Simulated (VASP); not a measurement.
# Mesh, vacuum, cutoff and functional for a few sheets of PtSe2, part 2 of 5

How far does the level below the vacuum of a few sheets of PtSe2 depend on the numerical settings, and how far on the functional?

VASP 6.6.1, plane waves and PAW; the level of theory is named at each step.

So far, highest filled level below the vacuum (eV): step 2 (the base run) 4.89.

### 3. Another mesh, mesh points along a 3, k-mesh 3×3×1

Level of this step: PBEsol; plane waves and PAW (Se, Pt) (VASP).

The mesh decides how well the Fermi level or the band edge is found.

Contents of INCAR:

```
SYSTEM = PtSe2
PREC = Normal
ENCUT = 350
EDIFF = 1E-06
NELM = 120
ISMEAR = 0
SIGMA = 0.05
LREAL = .FALSE.
ALGO = Normal
GGA = PS
NBANDS = 28
LASPH = .TRUE.
LORBIT = 11
LWAVE = .FALSE.
LCHARG = .FALSE.
NCORE = 4
IDIPOL = 3
LDIPOL = .TRUE.
DIPOL = 0.5 0.5 0.5
LVHAR = .TRUE.
LVACPOTAV = .TRUE.
```

Contents of POSCAR:

```
PtSe2
1.0
    3.7240000000      0.0000000000      0.0000000000
   -1.8620000000      3.2250786040      0.0000000000
    0.0000000000      0.0000000000     22.5930000000
Se Pt
4 2
Direct
    0.3333333330      0.6666666670      0.6680387730
    0.6666666670      0.3333333330      0.5560129240
    0.3333333330      0.6666666670      0.4439870760
    0.6666666670      0.3333333330      0.3319612270
    0.0000000000      0.0000000000      0.6120258490
    0.0000000000      0.0000000000      0.3879741510
```

Contents of KPOINTS:

```
Automatic mesh
0
Gamma
3 3 1
0 0 0
```

PAW data sets: Se and Pt (PBE family, release 64).

Command:

```sh
mpirun -np 4 vasp_std
```

The program printed:

```text
[banner, memory and clock lines left out]
running    4 mpi-ranks, on    1 nodes
 distrk:  each k-point on    4 cores,    1 groups
 distr:  one band on    4 cores,    1 groups

 POSCAR found type information on POSCAR SePt
 POSCAR found :  2 types and       6 ions
 [... a notice as in an earlier step ...]

 LDA part: xc-table for (Slater+PW92), standard interpolation
 POSCAR, INCAR and KPOINTS ok, starting setup
 FFT: planning ... GRIDC
 FFT: planning ... GRID_SOFT
 FFT: planning ... GRID
 WAVECAR not read
 entering main loop
       N       E                     dE             d eps       ncg     rms          rms(c)
DAV:   1     0.274226329455E+03    0.27423E+03   -0.14542E+04   168   0.941E+02
DAV:   2    -0.808721514595E+01   -0.28231E+03   -0.27614E+03   236   0.212E+02
DAV:   3    -0.329347108463E+02   -0.24847E+02   -0.24473E+02   196   0.693E+01
DAV:   4    -0.335862796760E+02   -0.65157E+00   -0.64844E+00   212   0.119E+01
DAV:   5    -0.335993164306E+02   -0.13037E-01   -0.13023E-01   212   0.171E+00    0.187E+01
DAV:   6    -0.322189468187E+02    0.13804E+01   -0.10042E+01   176   0.241E+01    0.103E+01
DAV:   7    -0.319319809780E+02    0.28697E+00   -0.31465E+00   176   0.137E+01    0.445E+00
DAV:   8    -0.318097700153E+02    0.12221E+00   -0.23612E-01   188   0.388E+00    0.107E+00
DAV:   9    -0.318009846175E+02    0.87854E-02   -0.66675E-02   184   0.181E+00    0.283E-01
DAV:  10    -0.318013859773E+02   -0.40136E-03   -0.44484E-03   212   0.363E-01    0.269E-01
DAV:  11    -0.318019580801E+02   -0.57210E-03   -0.81818E-04   188   0.202E-01    0.256E-01
DAV:  12    -0.318023671039E+02   -0.40902E-03   -0.38793E-03   180   0.387E-01    0.365E-01
DAV:  13    -0.318017959805E+02    0.57112E-03   -0.46873E-04   180   0.106E-01    0.250E-01
DAV:  14    -0.318015555300E+02    0.24045E-03   -0.24134E-04   196   0.593E-02    0.153E-01
DAV:  15    -0.318014742093E+02    0.81321E-04   -0.67757E-05   208   0.316E-02    0.952E-02
DAV:  16    -0.318014362670E+02    0.37942E-04   -0.34141E-04   188   0.680E-02    0.304E-02
DAV:  17    -0.318014660030E+02   -0.29736E-04   -0.26702E-05   212   0.199E-02    0.535E-02
DAV:  18    -0.318014647656E+02    0.12374E-05   -0.22823E-05   184   0.191E-02    0.173E-02
DAV:  19    -0.318014716101E+02   -0.68444E-05   -0.10133E-05   212   0.128E-02    0.472E-03
DAV:  20    -0.318014783644E+02   -0.67543E-05   -0.84836E-07   136   0.385E-03    0.147E-03
DAV:  21    -0.318014844286E+02   -0.60642E-05   -0.50917E-07   144   0.200E-03    0.596E-04
DAV:  22    -0.318014901199E+02   -0.56913E-05   -0.14387E-07   120   0.146E-03    0.229E-03
DAV:  23    -0.318014943839E+02   -0.42640E-05   -0.72564E-08   104   0.960E-04    0.101E-03
DAV:  24    -0.318014951971E+02   -0.81318E-06   -0.19499E-07   104   0.185E-03
 [... a notice as in an earlier step ...]

   1 F= -.31801495E+02 E0= -.31801495E+02  d E =-.109966E-14
```

It took 8.6 s on 4 MPI ranks of Intel Xeon Platinum 8259CL at 2.50GHz (Skylake/Cascade Lake), shared host; peak memory 0.47 GiB; 30 s of CPU time.

OUTCAR, selected parts (step 3):

```text
The static configuration has the point symmetry D_3d.

 Found      3 irreducible k-points:

   k-points           NKPTS =      3   k-points in BZ     NKDIM =      3   number of bands    NBANDS=     28

   NELECT =      44.0000    total number of electrons

 E-fermi :   0.1084

 k-point     1 :       0.0000    0.0000    0.0000
  band No.  band energies     occupation
    ...
     18      -0.9723      2.00000
     19      -0.9723      2.00000
     20      -0.7465      2.00000
     21      -0.7465      2.00000
     22      -0.1594      2.00000
     23       2.0896      0.00000
     24       2.0896      0.00000
     25       2.5108      0.00000
     26       2.5108      0.00000
     27       3.9964      0.00000
    ...

 k-point     2 :       0.3333    0.0000    0.0000
  band No.  band energies     occupation
    ...
     18      -2.0036      2.00000
     19      -1.8920      2.00000
     20      -1.6906      2.00000
     21      -1.6105      2.00000
     22      -0.7865      2.00000
     23       0.7154      0.00000
     24       1.6262      0.00000
     25       1.6290      0.00000
     26       2.2534      0.00000
     27       4.3846      0.00000
    ...

  Total        0.6251456      0.6251456      1.0532639      0.0000000      0.0000000     -0.0000000
  in kB        3.6912024      3.6912024      6.2190481      0.0000000      0.0000000     -0.0000000
  external PRESSURE =       4.5338176 kB  Pullay stress =       0.0000000 kB

 POSITION                                       TOTAL-FORCE (eV/Angst)
 -----------------------------------------------------------------------------------
     -0.00000      2.15005     15.09300         0.000000      0.000000      0.147023
      1.86200      1.07503     12.56200        -0.000000      0.000000      0.015588
     -0.00000      2.15005     10.03100         0.000000      0.000000     -0.015588
      1.86200      1.07503      7.50000        -0.000000     -0.000000     -0.147023
      0.00000      0.00000     13.82750        -0.000000      0.000000      0.011835
      0.00000      0.00000      8.76550         0.000000      0.000000     -0.011835
 -----------------------------------------------------------------------------------
    total drift:                               -0.000000      0.000000      0.000000

  FREE ENERGIE OF THE ION-ELECTRON SYSTEM (eV)
  ---------------------------------------------------
  free  energy   TOTEN  =       -31.8014951971 eV

  energy  without entropy=      -31.8014951971  energy(sigma->0) =      -31.80149520

 vacuum level on the upper side and lower side of the slab         4.915         4.915

 total charge
# of ion       s       p       d       tot
------------------------------------------
    1        1.480   2.245   0.063   3.788
    2        1.484   2.236   0.069   3.790
    3        1.484   2.236   0.069   3.790
    4        1.480   2.245   0.063   3.788
    5        0.686   0.733   8.022   9.441
    6        0.686   0.733   8.022   9.441
--------------------------------------------------
tot          7.301  10.428  16.308  34.037

[... 7 parts as in an earlier step ...]

[... 3 further parts left out ...]
```

A gap read on the k-mesh alone can miss the band edges.

Numbers from this step:

* free energy (TOTEN): -31.80 eV
* Fermi energy: 0.1084 eV
* vacuum levels: 4.915, 4.915 eV
* ionisation potentials of the upper and lower face: 5.074, 5.074 eV
* electron affinities of the upper and lower face: 4.208, 4.208 eV
* highest filled level below the vacuum: 5.074 eV
* gap on the k-mesh: 0.866 eV
* least direct gap on the k-mesh: 1.502 eV

Force by atom:

| atom | x (eV/Å) | y (eV/Å) | z (eV/Å) | size |
| --- | --- | --- | --- | --- |
| Se1 | 0.000 | 0.000 | 0.147 | 0.147 |
| Se2 | 0.000 | 0.000 | 0.016 | 0.016 |
| Se3 | 0.000 | 0.000 | -0.016 | 0.016 |
| Se4 | 0.000 | 0.000 | -0.147 | 0.147 |
| Pt5 | 0.000 | 0.000 | 0.012 | 0.012 |
| Pt6 | 0.000 | 0.000 | -0.012 | 0.012 |

Against the base run its depth below the vacuum changes by +0.19 eV and the energy by -25.1 meV an atom.

### 4. Another mesh, mesh points along a 6, k-mesh 6×6×1

INCAR, as its differences from that of step 3:

```diff
@@ -15,3 +15,3 @@
 LCHARG = .FALSE.
-NCORE = 4
+KPAR = 4
 IDIPOL = 3
```

POSCAR is that of step 3.

Contents of KPOINTS:

```
Automatic mesh
0
Gamma
6 6 1
0 0 0
```

Command:

```sh
mpirun -np 4 vasp_std
```

The program printed:

```text
[banner, memory and clock lines left out]
running    4 mpi-ranks, on    1 nodes
[...]
[... a notice as in an earlier step ...]

 LDA part: xc-table for (Slater+PW92), standard interpolation
 POSCAR, INCAR and KPOINTS ok, starting setup
[...]
entering main loop
       N       E                     dE             d eps       ncg     rms          rms(c)
DAV:   1     0.285038856802E+03    0.28504E+03   -0.14273E+04   392   0.932E+02
DAV:   2    -0.671046584631E+01   -0.29175E+03   -0.28437E+03   548   0.211E+02
DAV:   3    -0.328167168484E+02   -0.26106E+02   -0.25506E+02   472   0.709E+01
DAV:   4    -0.334580295417E+02   -0.64131E+00   -0.63821E+00   508   0.118E+01
[...]
DAV:  23    -0.316722579091E+02   -0.26064E-05   -0.34357E-08   248   0.730E-04    0.486E-04
DAV:  24    -0.316722591297E+02   -0.12206E-05   -0.30265E-08   248   0.734E-04    0.707E-04
DAV:  25    -0.316722593957E+02   -0.26603E-06   -0.86128E-09   236   0.295E-04
 [... a notice as in an earlier step ...]

   1 F= -.31672259E+02 E0= -.31672259E+02  d E =-.589806E-11
```

Elapsed: 16 s, on 4 MPI ranks; peak memory 0.76 GiB.

OUTCAR, selected parts (step 4):

```text
  Total        0.8455246      0.8455246      0.7401661     -0.0000000      0.0000000     -0.0000000
  in kB        4.9924410      4.9924410      4.3703465     -0.0000000      0.0000000     -0.0000000
  external PRESSURE =       4.7850762 kB  Pullay stress =       0.0000000 kB

 POSITION                                       TOTAL-FORCE (eV/Angst)
 -----------------------------------------------------------------------------------
     -0.00000      2.15005     15.09300         0.000000     -0.000000      0.332142
      1.86200      1.07503     12.56200         0.000000     -0.000000     -0.206575
     -0.00000      2.15005     10.03100        -0.000000      0.000000      0.206575
      1.86200      1.07503      7.50000        -0.000000      0.000000     -0.332142
      0.00000      0.00000     13.82750        -0.000000      0.000000     -0.216315
      0.00000      0.00000      8.76550         0.000000      0.000000      0.216315
 -----------------------------------------------------------------------------------
    total drift:                               -0.000000      0.000000      0.000000

  FREE ENERGIE OF THE ION-ELECTRON SYSTEM (eV)
  ---------------------------------------------------
  free  energy   TOTEN  =       -31.6722593957 eV

  energy  without entropy=      -31.6722593957  energy(sigma->0) =      -31.67225940

[... 1 part as in an earlier step ...]

[... 2 further parts left out ...]
[key lines of the parts left out:]
E-fermi :   0.0404
```

Against the base run its depth below the vacuum changes by +0.28 eV and the energy by -3.6 meV an atom.

### 5. Another mesh, mesh points along a 12, k-mesh 12×12×1

INCAR is that of step 4.

POSCAR is that of step 4.

Contents of KPOINTS:

```
Automatic mesh
0
Gamma
12 12 1
0 0 0
```

Command:

```sh
mpirun -np 4 vasp_std
```

The program printed:

```text
[... set-up lines as in an earlier step ...]
 entering main loop
       N       E                     dE             d eps       ncg     rms          rms(c)
DAV:   1     0.275011281467E+03    0.27501E+03   -0.14144E+04  1064   0.928E+02
DAV:   2    -0.736575534678E+01   -0.28238E+03   -0.27382E+03  1480   0.210E+02
DAV:   3    -0.328095966771E+02   -0.25444E+02   -0.24721E+02  1288   0.693E+01
DAV:   4    -0.334479886849E+02   -0.63839E+00   -0.63457E+00  1316   0.115E+01
[...]
DAV:  22    -0.316543008467E+02   -0.24077E-05   -0.85054E-08   700   0.124E-03    0.240E-04
DAV:  23    -0.316543034486E+02   -0.26019E-05   -0.70828E-08   704   0.805E-04    0.288E-04
DAV:  24    -0.316543042929E+02   -0.84432E-06   -0.33139E-08   664   0.886E-04
 [... a notice as in an earlier step ...]

   1 F= -.31654304E+02 E0= -.31654304E+02  d E =-.106458E-06
```

Run time: 26 s. Hardware: 4 MPI ranks; peak memory 0.88 GiB; 98 s of CPU time.

From OUTCAR (step 5):

```text
  Total        0.8378874      0.8378874      0.9000777     -0.0000000      0.0000000      0.0000000
  in kB        4.9473469      4.9473469      5.3145527     -0.0000000      0.0000000      0.0000000
  external PRESSURE =       5.0697488 kB  Pullay stress =       0.0000000 kB

 POSITION                                       TOTAL-FORCE (eV/Angst)
 -----------------------------------------------------------------------------------
     -0.00000      2.15005     15.09300        -0.000000     -0.000000      0.319638
      1.86200      1.07503     12.56200         0.000000      0.000000     -0.164584
     -0.00000      2.15005     10.03100         0.000000     -0.000000      0.164584
      1.86200      1.07503      7.50000         0.000000      0.000000     -0.319638
      0.00000      0.00000     13.82750        -0.000000      0.000000     -0.186799
      0.00000      0.00000      8.76550        -0.000000     -0.000000      0.186799
 -----------------------------------------------------------------------------------
    total drift:                               -0.000000      0.000000      0.000000

  FREE ENERGIE OF THE ION-ELECTRON SYSTEM (eV)
  ---------------------------------------------------
  free  energy   TOTEN  =       -31.6543042929 eV

  energy  without entropy=      -31.6543041864  energy(sigma->0) =      -31.65430424

[... 1 part as in an earlier step ...]

[... 2 further parts left out ...]
[key lines of the parts left out:]
E-fermi :   0.2152
```

Against the base run its depth below the vacuum changes by +0.04 eV and the energy by -0.6 meV an atom.

### 6. The series together

Times are for 4 MPI ranks of Intel Xeon Platinum 8259CL at 2.50GHz (Skylake/Cascade Lake), shared host. The runs compared:

| no. | mesh points along a | highest filled level below the vacuum (eV) | energy at zero smearing (eV) | time | memory (GiB) |
| --- | --- | --- | --- | --- | --- |
| 1 | 3 | 5.074 | -31.80 | 8.6 s | 0.47 |
| 2 | 6 | 5.164 | -31.67 | 16 s | 0.76 |
| 3 | 12 | 4.924 | -31.65 | 26 s | 0.88 |

(Part 2 of 5 ends here.)

[Lines on the potential files, build, host, timing and source positions are cut from VASP's logs without a mark.]

[Logs are printed without paths, hosts, clocks, repeated set-up lines and the standing remarks that a program may print on its own settings, such as how far it seeks lower states.]

[Hosts, paths, dates, database ids (printed as entryN), source tags and the programs' standing remarks are cut or masked in the printed files.]

[In band tables of VASP the shares of atoms and orbitals are scaled to a sum of 1 inside the atoms' spheres.]

[Runs that stopped without an error message from VASP are left out.]
